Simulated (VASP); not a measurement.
# CsI (CsCl): gaps by functional in VASP

```xyz
2
Lattice="4.6081 0.0000 0.0000 0.0000 4.6081 0.0000 0.0000 0.0000 4.6081" Properties=species:S:1:pos:R:3 pbc="T T T"
Cs    0.0000    0.0000    0.0000
I     2.3041    2.3041    2.3041
```

All runs share this cell. Band v is the last that the valence electrons fill when counted band by band, and c is the next. A negative gap between them is a band overlap, as in a metal.

Rank these levels of theory by the band gap that they give, smallest first.
A. PBE
B. PBE with spin–orbit coupling
C. LDA
D. PBEsol
E. r²SCAN

C (3.45 eV), B (3.55 eV), D (3.62 eV), A (3.79 eV), E (4.50 eV).

Cost: 5 timed runs behind this (inputs of 2 atoms) took 18 s to 2.1 min of wall time each (median 21 s), on one MPI rank of Intel Xeon Platinum 8488C. The hosts were shared with other jobs, which can slow a run.
